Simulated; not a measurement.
LiAg (CsCl type) under strong compression

```
Li Ag
1.0
     3.10982    0.00000    0.00000
     0.00000    3.10982    0.00000
     0.00000    0.00000    3.10982
Li Ag
1 1
Direct
  0.00000 0.00000 0.00000
  0.50000 0.50000 0.50000
```

The cell comes from a relaxation on PAW files under the same functional, begun from a prototype that needn't be the stable phase.

Its volume is scaled at fixed shape and fractional positions.

Level of theory: DFT with PBEsol, scalar-relativistic, in the program; a Γ-centred 13×13×13 k mesh, Fermi–Dirac smearing of 0.05 eV, no spin polarisation. LAPW: all electrons, basis error target 0.5 meV/atom; PAW: frozen-core files, cutoff 420 eV.

Energies are extrapolated to zero smearing and count from the unscaled cell; pressure is positive in compression; gaps take the mesh and a band path. No temperature or zero-point motion is included.

The PAW files were made under PBE.

```csv
V/V0,V (Å³/atom),P LAPW (GPa),ΔE LAPW (eV/atom),P PAW − LAPW (GPa),ΔE PAW − LAPW (meV/atom)
1.00,15.04,-0.02,0.000,0.01,0.0
0.90,13.53,6.75,0.028,0.02,0.2
0.80,12.03,?,?,0.04,0.4
```

(1) Fill in "ΔE LAPW (eV/atom)" for the row "0.80".

(2) Give the missing entry: row "0.80", column "P LAPW (GPa)".

## Answers

(1) 0.144.

(2) 19.09.

Timing: 6 timed runs behind this (inputs of 2 atoms) took 8.4 to 12 s of wall time each (median 10 s), on one thread of Arm Neoverse V2. Launch command: `dft run input.yaml --threads 1 --pin off --max-ram 2048MiB --backend cpu --events-out ev --progress --plain --runs-dir out`. The hosts were shared, and the program was a development build.
